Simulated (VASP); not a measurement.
# CsMgAsH12O10 (F-43m) in VASP: electric field gradients with PBE

Aim: the electric field gradients of CsMgAsH12O10 with PBE.

Everything below comes from runs of VASP 6.6.1. Logs are shortened: lines on timing, memory, paths and dates and some standing lists are left out, and cuts for length are marked.

### 1 The structure

Symmetry: F-43m, No. 216, cubic system. Conventional cell: a = 10.161 Å, b = 10.161 Å, c = 10.161 Å, α = 90.00°, β = 90.00°, γ = 90.00°. Cs (site symmetry -43m) is surrounded by 12 O at 3.62 Å and 24 H at 3.69 Å. Mg (site symmetry -43m) is surrounded by 6 O at 2.08 Å. H (site symmetry m) has 1 O at 1.00 Å as nearest neighbours. Around As (site symmetry -43m) lie 4 O at 1.71 Å. O (site symmetry 2mm) has 2 H at 1.00 Å as nearest neighbours. Around O (site symmetry 3m) lie 3 H at 1.63 Å and 1 As at 1.71 Å.

The cell comes from a database or a generator and needn't be the stable form of this composition.

### 2 Electric field gradients, PBE

INCAR

```
SYSTEM = CsMgAsH12O10
PREC = Accurate
ENCUT = 520
EDIFF = 1E-8
ISMEAR = 0
SIGMA = 0.01
LREAL = Auto
LASPH = .True.
NELM = 100
ALGO = Normal
ISIF = 2
LWAVE = .False.
LCHARG = .False.
GGA = PE
LEFG = .True.
NBANDS = 62
```

KPOINTS

```
Automatic mesh
0
Gamma
  3 3 3
  0 0 0
```

POSCAR

```
CsMgAsH12O10
1.0
    0.0000000000      5.0804500000      5.0804500000
    5.0804500000      0.0000000000      5.0804500000
    5.0804500000      5.0804500000      0.0000000000
Cs Mg H As O
1 1 12 1 10
Direct
    0.7500000000      0.7500000000      0.7500000000
    0.0000000000      0.0000000000      0.0000000000
    0.8517503627      0.2620553440      0.2620553440
    0.6241389493      0.2620553440      0.8517503627
    0.2620553440      0.8517503627      0.6241389493
    0.2620553440      0.6241389493      0.2620553440
    0.6241389493      0.2620553440      0.2620553440
    0.2620553440      0.8517503627      0.2620553440
    0.2620553440      0.6241389493      0.8517503627
    0.8517503627      0.2620553440      0.6241389493
    0.8517503627      0.6241389493      0.2620553440
    0.2620553440      0.2620553440      0.6241389493
    0.2620553440      0.2620553440      0.8517503627
    0.6241389493      0.8517503627      0.2620553440
    0.2500000000      0.2500000000      0.2500000000
    0.7949526277      0.2050473723      0.2050473723
    0.7949526277      0.2050473723      0.7949526277
    0.2050473723      0.7949526277      0.7949526277
    0.2050473723      0.7949526277      0.2050473723
    0.7949526277      0.7949526277      0.2050473723
    0.2050473723      0.2050473723      0.7949526277
    0.3472753810      0.3472753810      0.3472753810
    0.9581738569      0.3472753810      0.3472753810
    0.3472753810      0.3472753810      0.9581738569
    0.3472753810      0.9581738569      0.3472753810
```

Potentials or basis: VASP PAW PBE potentials, release 64 (Cs_sv, Mg, H, As, O).

Started as:

```bash
$ cat potpaw_PBE.64/Cs_sv/POTCAR potpaw_PBE.64/Mg/POTCAR potpaw_PBE.64/H/POTCAR potpaw_PBE.64/As/POTCAR potpaw_PBE.64/O/POTCAR > POTCAR
$ mpirun -np 1 vasp_std > vasp.out
```

OUTCAR:

```text
SYSTEM = CsMgAsH12O10
   PREC = Accurate
   ENCUT = 520
   EDIFF = 1E-8
   ISMEAR = 0
   LREAL = Auto
   LASPH = .True.
   NELM = 100
   ISIF = 2
   GGA = PE

 ion  position               nearest neighbor table
   1  0.750  0.750  0.750-
   2  0.000  0.000  0.000-  16 2.08  17 2.08  18 2.08  19 2.08  20 2.08  21 2.08
   3  0.852  0.262  0.262-  16 1.00
   4  0.624  0.262  0.852-  17 1.00
   5  0.262  0.852  0.624-  18 1.00
   6  0.262  0.624  0.262-  19 1.00
   7  0.624  0.262  0.262-  16 1.00
   8  0.262  0.852  0.262-  19 1.00
   9  0.262  0.624  0.852-  18 1.00
  10  0.852  0.262  0.624-  17 1.00
  11  0.852  0.624  0.262-  20 1.00
  12  0.262  0.262  0.624-  21 1.00
  13  0.262  0.262  0.852-  21 1.00
  14  0.624  0.852  0.262-  20 1.00
  15  0.250  0.250  0.250-  22 1.71  23 1.71  24 1.71  25 1.71
  16  0.795  0.205  0.205-   3 1.00   7 1.00   2 2.08
  17  0.795  0.205  0.795-   4 1.00  10 1.00   2 2.08
  18  0.205  0.795  0.795-   5 1.00   9 1.00   2 2.08
  19  0.205  0.795  0.205-   8 1.00   6 1.00   2 2.08
  20  0.795  0.795  0.205-  11 1.00  14 1.00   2 2.08
  21  0.205  0.205  0.795-  13 1.00  12 1.00   2 2.08
  22  0.347  0.347  0.347-  15 1.71
  23  0.958  0.347  0.347-  15 1.71
  24  0.347  0.347  0.958-  15 1.71
  25  0.347  0.958  0.347-  15 1.71

  LATTYP: Found a face centered cubic cell.
 ALAT       =    10.1609000000

  Lattice vectors:

 A1 = (   0.0000000000,   5.0804500000,   5.0804500000)
 A2 = (   5.0804500000,   0.0000000000,   5.0804500000)
 A3 = (   5.0804500000,   5.0804500000,   0.0000000000)

Analysis of symmetry for initial positions (statically):
=====================================================================
 Subroutine PRICEL returns:
 Original cell was already a primitive cell.

 Routine SETGRP: Setting up the symmetry group for a
 face centered cubic supercell.

 Subroutine GETGRP returns: Found 24 space group operations
 (whereof 24 operations were pure point group operations)
 out of a pool of 48 trial point group operations.

The static configuration has the point symmetry T_d .

[... 427 lines left out ...]
     55       7.8022      0.00000
     56       8.2517      0.00000
 [bands above 56 left out]

------------------------ aborting loop because EDIFF is reached ----------------------------------------

  FORCE on cell =-STRESS in cart. coord.  units (eV):
  Direction    XX          YY          ZZ          XY          YZ          ZX
  --------------------------------------------------------------------------------------
  -------------------------------------------------------------------------------------
  Total        3.6030281      3.6030281      3.6030281     -0.0000000     -0.0000000      0.0000000
  in kB       22.0110973     22.0110973     22.0110973     -0.0000000     -0.0000000      0.0000000
  external PRESSURE =      22.0110973 kB  Pullay stress =       0.0000000 kB

 VOLUME and BASIS-vectors are now :
 -----------------------------------------------------------------------------
  energy-cutoff  :      520.00
  volume of cell :      262.26
      direct lattice vectors                 reciprocal lattice vectors
     0.000000000  5.080450000  5.080450000    -0.098416479  0.098416479  0.098416479
     5.080450000  0.000000000  5.080450000     0.098416479 -0.098416479  0.098416479
     5.080450000  5.080450000  0.000000000     0.098416479  0.098416479 -0.098416479

 POSITION                                       TOTAL-FORCE (eV/Angst)
 -----------------------------------------------------------------------------------
      7.62068      7.62068      7.62068         0.000000      0.000000      0.000000
      0.00000      0.00000      0.00000         0.000000      0.000000      0.000000
      2.66272      5.65863      5.65863         0.028291      0.044591      0.044591
      5.65863      7.49818      4.50227         0.044591     -0.028291     -0.044591
      7.49818      4.50227      5.65863        -0.028291     -0.044591      0.044591
      4.50227      2.66272      4.50227        -0.044591      0.028291     -0.044591
[... 17 lines left out ...]
      6.63227      6.63227      3.52863        -0.200469     -0.200469      0.200469
      6.63227      3.52863      6.63227        -0.200469      0.200469     -0.200469
 -----------------------------------------------------------------------------------
    total drift:                                0.000001      0.000001      0.000001

  FREE ENERGIE OF THE ION-ELECTRON SYSTEM (eV)
  ---------------------------------------------------
  free  energy   TOTEN  =      -130.0652056339 eV

  energy  without entropy=     -130.0652056339  energy(sigma->0) =     -130.06520563

 Electric field gradients (V/A^2)
---------------------------------------------------------------------
 ion       V_xx      V_yy      V_zz      V_xy      V_xz      V_yz
---------------------------------------------------------------------
   1      -0.000     0.000     0.000    -0.000    -0.000    -0.000
   2      -0.000    -0.000    -0.000    -0.000    -0.000    -0.000
   3       1.298    -0.649    -0.649    13.038    13.038    15.357
   4      -0.649     1.298    -0.648   -13.039   -15.357    13.038
   5       1.298    -0.648    -0.649    13.038   -13.039   -15.357
   6      -0.649     1.297    -0.649   -13.040    15.356   -13.040
[... 17 lines left out ...]
  24       0.000     0.000    -0.000    63.090   -63.087   -63.087
  25       0.000    -0.000     0.000   -63.087    63.090   -63.087
---------------------------------------------------------------------

 Electric field gradients after diagonalization (V/A^2)
 (convention: |V_zz| > |V_xx| > |V_yy|)
----------------------------------------------------------------------
 ion       V_xx      V_yy      V_zz     asymmetry (V_yy - V_xx)/ V_zz
----------------------------------------------------------------------
   1       0.000     0.000    -0.000       0.000
   2       0.000     0.000    -0.000       0.000
   3     -16.006   -11.617    27.623       0.159
   4     -16.006   -11.618    27.624       0.159
   5     -16.006   -11.618    27.624       0.159
   6     -16.005   -11.619    27.624       0.159
[... 17 lines left out ...]
  24     -63.090   -63.087   126.177       0.000
  25     -63.090   -63.087   126.177       0.000
----------------------------------------------------------------------

           NMR quadrupolar parameters

 Cq : quadrupolar parameter    Cq=e*Q*V_zz/h
 eta: asymmetry parameters     (V_yy - V_xx)/ V_zz
 Q  : nuclear electric quadrupole moment in mb (millibarn)
----------------------------------------------------------------------
 ion       Cq(MHz)       eta       Q (mb)
----------------------------------------------------------------------
   1      -0.000       0.000       1.000
   2      -0.000       0.000       1.000
   3       0.067       0.159       1.000
   4       0.067       0.159       1.000
   5       0.067       0.159       1.000
   6       0.067       0.159       1.000
[... 17 lines left out ...]
  24       0.305       0.000       1.000
  25       0.305       0.000       1.000
----------------------------------------------------------------------
```

stdout:

```text
POSCAR found type information on POSCAR CsMgH AsO
 POSCAR found :  5 types and      25 ions
 scaLAPACK will be used
 LDA part: xc-table for (Slater+PW92), standard interpolation
 POSCAR, INCAR and KPOINTS ok, starting setup
 FFT: planning ... GRIDC
 FFT: planning ... GRID_SOFT
 FFT: planning ... GRID
 WAVECAR not read
 entering main loop
ion   1

ion   2

ion   3
     0.0000116     6.8988832     6.3813335     0.3832861     6.8988832    -0.6638710
     0.0000158     6.8988832     6.3813335     0.3832861     6.8988832    -0.6638710
     0.0000215     6.8988831     6.3813335     0.3832861     6.8988831    -0.6638710
     0.0000293     6.8988831     6.3813334     0.3832861     6.8988831    -0.6638710

     0.0000116     7.2166759     6.6752856     0.4009419     7.2166759    -0.6944518
     0.0000158     7.2166759     6.6752856     0.4009419     7.2166759    -0.6944518
     0.0000215     7.2166759     6.6752856     0.4009419     7.2166759    -0.6944518
     0.0000293     7.2166758     6.6752855     0.4009419     7.2166758    -0.6944518

ion   4
     0.0000116    -6.8988832     6.8988832     0.3832861    -6.3813335     0.6638710
     0.0000158    -6.8988832     6.8988832     0.3832861    -6.3813335     0.6638710
     0.0000215    -6.8988831     6.8988831     0.3832861    -6.3813335     0.6638710
     0.0000293    -6.8988831     6.8988831     0.3832861    -6.3813334     0.6638710
[... 88 lines left out ...]
ion  19

ion  20

ion  21

ion  22

ion  23

ion  24

ion  25
```

It took 2.8 min on 1 thread of Intel Xeon Platinum 8259CL at 2.50GHz (Skylake/Cascade Lake), shared host; peak memory 0.42 GiB.

What came out:

```yaml
Free_energy: -130.0652 eV
Pressure: 2.2 GPa
Largest_force: 0.347 eV/Å
Band_gap_on_the_k_mesh: 4.37 eV, indirect (least direct gap 4.42 eV)
```

Forces on the atoms (eV/Å):
```
Cs   0.000  0.000  0.000
Mg   0.000  0.000  0.000
H    0.028  0.045  0.045
H    0.045 -0.028 -0.045
H   -0.028 -0.045  0.045
H   -0.045  0.028 -0.045
H    0.028 -0.045 -0.045
H    0.045  0.028  0.045
H   -0.028  0.045 -0.045
H   -0.045 -0.028  0.045
H   -0.045  0.045 -0.028
H   -0.045 -0.045  0.028
H    0.045  0.045  0.028
H    0.045 -0.045 -0.028
As   0.000  0.000  0.000
O   -0.074  0.000  0.000
O    0.000  0.074  0.000
O    0.074  0.000  0.000
O    0.000 -0.074  0.000
O    0.000  0.000  0.074
O    0.000  0.000 -0.074
O    0.200  0.200  0.200
O    0.200 -0.200 -0.200
O   -0.200 -0.200  0.200
O   -0.200  0.200 -0.200
```

Levels at points of the mesh, in eV from the valence-band top:
```tsv
k point	band 42	band 43	band 44	band 45	band 46	band 47
(0.00, 0.00, 0.00)	-0.05	-0.05	-0.05	4.37	7.12	7.48
```

Electric field gradients, principal values (V/Å²):
```
 atom      Vxx      Vyy       Vzz
 1 Cs    0.000    0.000     0.000
 2 Mg    0.000    0.000     0.000
  3 H  -11.617  -16.006    27.623
  4 H  -11.618  -16.006    27.624
  5 H  -11.618  -16.006    27.624
  6 H  -11.619  -16.005    27.624
  7 H  -11.619  -16.005    27.624
  8 H  -11.617  -16.006    27.623
  9 H  -11.618  -16.006    27.624
 10 H  -11.618  -16.006    27.624
 11 H  -11.618  -16.006    27.624
 12 H  -11.619  -16.005    27.624
 13 H  -11.617  -16.006    27.623
 14 H  -11.618  -16.006    27.624
15 As    0.000    0.000     0.001
 16 O   14.521  106.147  -120.669
 17 O   14.521  106.145  -120.666
 18 O   14.521  106.145  -120.666
 19 O   14.521  106.147  -120.669
 20 O   14.521  106.145  -120.666
 21 O   14.521  106.147  -120.669
 22 O  -63.091  -63.091   126.183
 23 O  -63.087  -63.090   126.177
 24 O  -63.087  -63.090   126.177
 25 O  -63.087  -63.090   126.177
```

Caveat: spin-orbit coupling is left out, which moves the levels of the heavy elements; an odd mesh through Γ misses points on the zone boundary, where band edges often lie. As with any semilocal functional, this PBE gap is likely too small.
